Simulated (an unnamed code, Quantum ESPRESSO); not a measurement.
# 2H-HfCl2, 1 layer in a field-effect set-up, part 2 of 8

Aim: where the induced charge goes and how the bands change when 2H-HfCl2, 1 layer is doped by a gate.

Quantum ESPRESSO 7.5; plane-wave DFT, PBE, GBRV ultrasoft pseudopotentials; geometry by the unnamed code with PAW datasets.

So far: The structure; Geometry from the unnamed code.

**3. Self-consistent run: neutral sheet, no gate**

The neutral sheet is the reference for densities and bands.

Level of this step: plane-wave DFT, PBE, GBRV ultrasoft pseudopotentials (Quantum ESPRESSO 7.5).

The input, g0.in:

```
&control
  prefix = 'g0'
  outdir = './out'
  pseudo_dir = './pseudo'
  calculation = 'scf'
  tprnfor = .true.
  tefield = .true.
  dipfield = .true.
/
&system
  ibrav = 0
  nat = 3
  ntyp = 2
  ecutwfc = 40
  ecutrho = 200
  occupations = 'smearing'
  smearing = 'fd'
  degauss = 0.004
  edir = 3
  emaxpos = 0.215376
  eopreg = 0.01
  eamp = 0.0
  nbnd = 19
/
&electrons
  conv_thr = 1e-07
  mixing_beta = 0.4
  electron_maxstep = 120
  mixing_mode = 'local-TF'
/
ATOMIC_SPECIES
  Cl  35.4500  cl_pbe_v1.4.uspp.F.UPF
  Hf  178.4900  hf_pbe_v1.uspp.F.UPF
CELL_PARAMETERS angstrom
  3.34829912448499 0.00000000000000 -0.00000000000000
  -1.67414956224249 2.89971210127319 0.00000000000000
  -0.00000000000000 0.00000000000000 25.50845345990000
ATOMIC_POSITIONS crystal
  Cl  0.333333333333 0.666666666667 0.432127601363
  Hf  -0.000000000000 -0.000000000000 0.499999922446
  Cl  0.333333333333 0.666666666667 0.567872476191
K_POINTS automatic
  12 12 1 0 0 0
```

Command:

```sh
> OMP_NUM_THREADS=1 mpirun -n 4 pw.x -nk 4 -in g0.in > g0.out
```

What it wrote:

```text
Program PWSCF v.7.5 starts
[citation notice left out]

     Parallel version (MPI & OpenMP), running on       4 processor cores
     Number of MPI processes:                 4
     Threads/MPI process:                     1

     MPI processes distributed on     1 nodes
[...]
Current dimensions of program PWSCF are:
     Max number of different atomic species (ntypx) = 10
     Max number of k-points (npk) =  40000
     Max angular momentum in pseudopotentials (lmaxx) =  4
     Presently no symmetry can be used with electric field

     K-points division:     npool     =       4
     Subspace diagonalization in iterative solution of the eigenvalue problem:
     a serial algorithm will be used

     G-vector sticks info
     --------------------
     sticks:   dense  smooth     PW     G-vecs:    dense   smooth      PW
     Sum         559     439    151                79939    57201   11183

     Using Slab Decomposition

     bravais-lattice index     =            0
     lattice parameter (alat)  =       6.3274  a.u.
     unit-cell volume          =    1671.3210 (a.u.)^3
     number of atoms/cell      =            3
     number of atomic types    =            2
     number of electrons       =        26.00
     number of Kohn-Sham states=           19
     kinetic-energy cutoff     =      40.0000  Ry
     charge density cutoff     =     200.0000  Ry
     scf convergence threshold =      1.0E-07
     mixing beta               =       0.4000
     number of iterations used =            8  local-TF  mixing
     Exchange-correlation= SLA  PW   PBE  PBE
                           (   1   4   3   4   0   0   0)

     celldm(1)=   6.327368  celldm(2)=   0.000000  celldm(3)=   0.000000
     celldm(4)=   0.000000  celldm(5)=   0.000000  celldm(6)=   0.000000

     crystal axes: (cart. coord. in units of alat)
               a(1) = (   1.000000   0.000000  -0.000000 )
               a(2) = (  -0.500000   0.866025   0.000000 )
               a(3) = (  -0.000000   0.000000   7.618332 )

     reciprocal axes: (cart. coord. in units 2 pi/alat)
               b(1) = (  1.000000  0.577350  0.000000 )
               b(2) = ( -0.000000  1.154701 -0.000000 )
               b(3) = (  0.000000  0.000000  0.131262 )

     PseudoPot. # 1 for Cl read from file:
     ./pseudo/cl_pbe_v1.4.uspp.F.UPF
     Pseudo is Ultrasoft + core correction, Zval =  7.0
     Generated by new atomic code, or converted to UPF format
     Using radial grid of  909 points,  6 beta functions with:
                l(1) =   0
                l(2) =   0
                l(3) =   1
                l(4) =   1
                l(5) =   2
                l(6) =   2
     Q(r) pseudized with  8 coefficients,  rinner =    1.300   1.300   1.300
                                                       1.300   1.300

     PseudoPot. # 2 for Hf read from file:
     ./pseudo/hf_pbe_v1.uspp.F.UPF
     Pseudo is Ultrasoft + core correction, Zval = 12.0
     Generated by new atomic code, or converted to UPF format
     Using radial grid of  921 points,  8 beta functions with:
                l(1) =   0
                l(2) =   0
                l(3) =   0
                l(4) =   1
                l(5) =   1
                l(6) =   2
                l(7) =   2
                l(8) =   3
     Q(r) pseudized with  6 coefficients,  rinner =    1.200   1.200   1.200
                                                       1.200   1.200   1.200
                                                       1.200

     atomic species   valence    mass     pseudopotential
     Cl                7.00    35.45000     Cl( 1.00)
     Hf               12.00   178.49000     Hf( 1.00)

     No symmetry found

   Cartesian axes

     site n.     atom                  positions (alat units)
         1        Cl     tau(   1) = (  -0.0000000   0.5773503   3.2920914  )
         2        Hf     tau(   2) = (   0.0000000   0.0000000   3.8091653  )
         3        Cl     tau(   3) = (  -0.0000000   0.5773503   4.3262409  )

     number of k points=    74  Fermi-Dirac smearing, width (Ry)=  0.0040
                       cart. coord. in units 2pi/alat
        k(    1) = (   0.0000000   0.0000000   0.0000000), wk =   0.0138889
        k(    2) = (   0.0000000   0.0962250   0.0000000), wk =   0.0277778
        k(    3) = (   0.0000000   0.1924501   0.0000000), wk =   0.0277778
        k(    4) = (   0.0000000   0.2886751   0.0000000), wk =   0.0277778
        k(    5) = (   0.0000000   0.3849002   0.0000000), wk =   0.0277778
        k(    6) = (   0.0000000   0.4811252   0.0000000), wk =   0.0277778
        k(    7) = (   0.0000000  -0.5773503   0.0000000), wk =   0.0138889
        k(    8) = (   0.0833333   0.0481125   0.0000000), wk =   0.0277778
        k(    9) = (   0.0833333   0.1443376   0.0000000), wk =   0.0277778
        k(   10) = (   0.0833333   0.2405626   0.0000000), wk =   0.0277778
[...]
k(   74) = (  -0.5000000  -0.8660254   0.0000000), wk =   0.0138889

     Dense  grid:    79939 G-vectors     FFT dimensions: (  30,  30, 225)

     Smooth grid:    57201 G-vectors     FFT dimensions: (  25,  25, 200)

     Check: negative core charge=   -0.000013

     Initial potential from superposition of free atoms

     starting charge      24.0000, renormalised to      26.0000

     negative rho (up, down):  1.504E-01 0.000E+00

     Adding external electric field

     Computed dipole along edir(3) :
        Dipole               -0.0000 Ry au,         -0.0000 Debye
        Dipole field         -0.0000 Ry au,

        Potential amp.        0.0000 Ry
        Total length         47.7220 bohr

     Starting wfcs are   21 randomized atomic wfcs

     Self-consistent Calculation

     iteration #  1     ecut=    40.00 Ry     beta= 0.40
     Davidson diagonalization with overlap
     ethr =  1.00E-02,  avg # of iterations =  4.8

     negative rho (up, down):  1.387E-01 0.000E+00

     Adding external electric field

     Computed dipole along edir(3) :
        Dipole               -0.0474 Ry au,         -0.1205 Debye
        Dipole field         -0.0004 Ry au,

        Potential amp.        0.0340 Ry
        Total length         47.7220 bohr

     total energy              =    -226.10286171 Ry
[...]
total energy              =    -225.88465624 Ry
     estimated scf accuracy    <       0.00287012 Ry

     iteration # 10     ecut=    40.00 Ry     beta= 0.40
[...]
negative rho (up, down):  1.432E-01 0.000E+00

[...]
Dipole               -0.1936 Ry au,         -0.4920 Debye
[...]
total energy              =    -225.88423044 Ry
     estimated scf accuracy    <       0.00185443 Ry

     iteration # 11     ecut=    40.00 Ry     beta= 0.40
[...]
negative rho (up, down):  1.420E-01 0.000E+00

[...]
Dipole               -0.0663 Ry au,         -0.1684 Debye
[...]
total energy              =    -225.88353099 Ry
     estimated scf accuracy    <       0.00134386 Ry

     iteration # 12     ecut=    40.00 Ry     beta= 0.40
[...]
negative rho (up, down):  1.442E-01 0.000E+00

[...]
Dipole               -0.0412 Ry au,         -0.1048 Debye
[...]
total energy              =    -225.88345552 Ry
     estimated scf accuracy    <       0.00035338 Ry

     iteration # 13     ecut=    40.00 Ry     beta= 0.40
[...]
negative rho (up, down):  1.450E-01 0.000E+00

[...]
Dipole               -0.0217 Ry au,         -0.0552 Debye
[...]
total energy              =    -225.88342666 Ry
     estimated scf accuracy    <       0.00017481 Ry

     iteration # 14     ecut=    40.00 Ry     beta= 0.40
[...]
negative rho (up, down):  1.441E-01 0.000E+00

[...]
Dipole               -0.0141 Ry au,         -0.0357 Debye
[...]
total energy              =    -225.88341976 Ry
     estimated scf accuracy    <       0.00005340 Ry

     iteration # 15     ecut=    40.00 Ry     beta= 0.40
[...]
negative rho (up, down):  1.428E-01 0.000E+00

[...]
Dipole               -0.0052 Ry au,         -0.0131 Debye
[...]
total energy              =    -225.88339796 Ry
     estimated scf accuracy    <       0.00003114 Ry

     iteration # 16     ecut=    40.00 Ry     beta= 0.40
[...]
negative rho (up, down):  1.423E-01 0.000E+00

[...]
Dipole               -0.0019 Ry au,         -0.0048 Debye
[...]
total energy              =    -225.88339762 Ry
     estimated scf accuracy    <       0.00000688 Ry

     iteration # 17     ecut=    40.00 Ry     beta= 0.40
[...]
negative rho (up, down):  1.418E-01 0.000E+00

[...]
Dipole               -0.0003 Ry au,         -0.0007 Debye
[...]
total energy              =    -225.88339643 Ry
     estimated scf accuracy    <       0.00000291 Ry

     iteration # 18     ecut=    40.00 Ry     beta= 0.40
[...]
negative rho (up, down):  1.417E-01 0.000E+00

[...]
Dipole               -0.0003 Ry au,         -0.0007 Debye
[...]
total energy              =    -225.88339634 Ry
     estimated scf accuracy    <       0.00000077 Ry

     iteration # 19     ecut=    40.00 Ry     beta= 0.40
[...]
negative rho (up, down):  1.415E-01 0.000E+00

[...]
Dipole               -0.0002 Ry au,         -0.0004 Debye
[...]
total energy              =    -225.88339626 Ry
     estimated scf accuracy    <       0.00000024 Ry

     iteration # 20     ecut=    40.00 Ry     beta= 0.40
[...]
negative rho (up, down):  1.415E-01 0.000E+00

[...]
Dipole                0.0000 Ry au,          0.0000 Debye
[...]
End of self-consistent calculation

          k = 0.0000 0.0000 0.0000 (  7141 PWs)   bands (ev):

   -63.1106 -32.0032 -31.5416 -31.5416 -18.5179 -17.8995  -8.1060  -5.7866
    -4.9158  -4.9158  -4.6780  -4.6780  -1.0312   1.1419   1.1419   1.5321
     2.1452   2.1452   2.4182

          k = 0.0000 0.0962 0.0000 (  7157 PWs)   bands (ev):

   -63.1092 -31.9971 -31.5700 -31.5478 -18.4584 -17.8785  -8.0083  -5.8296
    -5.2189  -4.9185  -4.8534  -4.7629  -1.0074   0.9964   1.2437   1.8834
     2.0320   2.2551   2.5523

          k = 0.0000 0.1925 0.0000 (  7181 PWs)   bands (ev):

   -63.1056 -31.9802 -31.6466 -31.5649 -18.2928 -17.8199  -7.7454  -5.9944
    -5.9220  -5.2496  -4.9800  -4.9321  -1.0232   0.8531   1.5653   1.9680
     2.5238   2.6068   2.9814

          k = 0.0000 0.2887 0.0000 (  7167 PWs)   bands (ev):

   -63.1007 -31.9571 -31.7488 -31.5880 -18.0587 -17.7364  -7.4257  -6.6820
    -6.3894  -5.5498  -5.2479  -4.9636  -1.1970   1.1096   2.0441   2.1265
     2.8197   3.2675   3.6116

          k = 0.0000 0.3849 0.0000 (  7149 PWs)   bands (ev):

   -63.0957 -31.9338 -31.8490 -31.6109 -17.8135 -17.6486  -7.5434  -6.9174
    -6.8968  -5.6724  -5.4900  -5.0076  -1.3942   1.7542   2.1592   2.8886
     3.0401   3.6413   4.3919

          k = 0.0000 0.4811 0.0000 (  7131 PWs)   bands (ev):

   -63.0921 -31.9210 -31.9168 -31.6275 -17.6253 -17.5814  -7.9641  -7.2772
    -6.7386  -5.7194  -5.6540  -5.0461  -1.4806   2.2253   2.4305   3.1586
     3.6738   3.8981   5.1832

[...]
the Fermi energy is     0.2426 ev

!    total energy              =    -225.88339628 Ry
     estimated scf accuracy    <       0.00000001 Ry
     smearing contrib. (-TS)   =      -0.00000053 Ry
     internal energy E=F+TS    =    -225.88339575 Ry

     The total energy is F=E-TS. E is the sum of the following terms:
     one-electron contribution =   -1329.65755953 Ry
     hartree contribution      =     665.04354377 Ry
     xc contribution           =     -94.72972705 Ry
     ewald contribution        =     533.46034706 Ry
     electric field correction =       0.00000000 Ry

     convergence has been achieved in  20 iterations

     negative rho (up, down):  1.415E-01 0.000E+00

     Forces acting on atoms (cartesian axes, Ry/au):

     atom    1 type  1   force =     0.00000002   -0.00000003    0.00083790
     atom    2 type  2   force =    -0.00000001    0.00000005   -0.00000628
     atom    3 type  1   force =    -0.00000001   -0.00000002   -0.00083163

     Total force =     0.001181     Total SCF correction =     0.000206
     SCF correction compared to forces is large: reduce conv_thr to get better values

[...]
=------------------------------------------------------------------------------=
   JOB DONE.
=------------------------------------------------------------------------------=
[key lines of the parts left out:]
Dipole field          0.0000 Ry au,
```

Hardware: 4 MPI ranks of Arm Neoverse V2, shared host.

This step gave:

```
free energy                          : -3073.3002 eV
Fermi energy                         : 0.2426 eV
dipole along the normal              : 0 e·Å
valence top, on the run's zero       : -0.2178 eV
conduction bottom, on the run's zero : 0.8353 eV
gap by band count                    : 1.053 eV
```

The run needed 20 iterations to bring the estimated error under 1e-07 Ry.

**4. Density by pp.x**

plot_num = 0 writes the valence density.

The input, g0.rho.in:

```
&inputpp
  prefix = 'g0'
  outdir = './out'
  filplot = 'g0.rho.dat'
  plot_num = 0
/
```

Command:

```sh
> OMP_NUM_THREADS=1 mpirun -n 4 pp.x -in g0.rho.in > g0.rho.out
```

What it wrote:

```text
[banner, memory and clock lines left out]
Program POST-PROC v.7.5 starts

          URL

     ./out/g0.save/

     IMPORTANT: XC functional enforced from input :
     Exchange-correlation= PBE
                           (   1   4   3   4   0   0   0)
     Any further DFT definition will be discarded
     Please, verify this is what you really want

     Check: negative core charge=   -0.000013

     negative rho (up, down):  1.415E-01 0.000E+00

     Adding external electric field

     Computed dipole along edir(3) :
        Dipole                0.0000 Ry au,          0.0000 Debye
        Dipole field          0.0000 Ry au,

        Potential amp.       -0.0000 Ry
        Total length         47.7220 bohr

     Calling punch_plot, plot_num =   0
     Writing data to file  g0.rho.dat
     Message from routine chdens:
     namelist plot not found or invalid, exiting
```

Hardware: 4 MPI ranks.

This step gave:

```
electrons by integration : 26.00 e
```

The valence density, planar mean oscillates, so the rows of the table below give means over windows of 1 Å about each position, cut where the curve ends. Its maxima inside the range that stand out by 2 % of the span (Å: e/Å³): 11.3: 0.515, 12.6: 0.866, 12.9: 0.866, 14.2: 0.515. Its minima: 11.9: 0.346, 12.7: 0.838, 13.6: 0.346.

Mean over planes. Valence density, planar mean against z; means over each step:

| z (Å) | valence density, planar mean (e/Å³) |
| --- | --- |
| 7 | 1.2e-5 |
| 8 | 1.9e-4 |
| 9 | 0.00479 |
| 10 | 0.130 |
| 11 | 0.475 |
| 12 | 0.512 |
| 13 | 0.748 |
| 14 | 0.443 |
| 15 | 0.336 |
| 16 | 0.0275 |
| 17 | 9.5e-4 |
| 18 | 4.7e-5 |

Valence density in the ca plane at fractional y = 0.667, with atoms of Cl within 0.2 Å of it. It is the smooth field of the valence electrons, not physical close to the nuclei.

Ten even steps from '0' (0.0 e/Å³) to '9' (1.6 e/Å³), each cell a mean:
```
00000000000000000000001133110000000000000000
00000000000000000000000133100000000000000000
00000000000000000001111122111110000000000000
00000000000000000025642111124652000000000000
00000000000000000269995111149996200000000000
00000000000000000396096210269059300000000000
00000000000000000289695211259688200000000000
00000000000000000147863111136874100000000000
00000000000000000012321111112321000000000000
```
Columns run along c (16.0 Å, from fractional 0.15 to 0.78 of the cell), rows up along a (3.3 Å). Atoms in or near the plane, at fractional coordinates: Cl at (0.43, 0.33), Cl at (0.57, 0.33).

**5. Electrostatic potential**

The neutral sheet's potential is written as the reference.

The input, g0.pot.in:

```
&inputpp
  prefix = 'g0'
  outdir = './out'
  filplot = 'g0.pot.dat'
  plot_num = 11
/
```

Command:

```sh
> OMP_NUM_THREADS=1 mpirun -n 4 pp.x -in g0.pot.in > g0.pot.out
```

(Part 2 of 8 ends here.)

[Logs are printed without paths, hosts, clocks, repeated set-up lines and the standing remarks that a program may print on its own settings, such as how far it seeks lower states.]

[Hosts, paths, dates, database ids (printed as entryN), source tags and the programs' standing remarks are cut or masked in the printed files.]

[Maps of the electrostatic potential energy from the unnamed code leave out the sawtooth potential of an applied field or a dipole correction, so their vacuum need not be flat; planar profiles and work functions include it.]
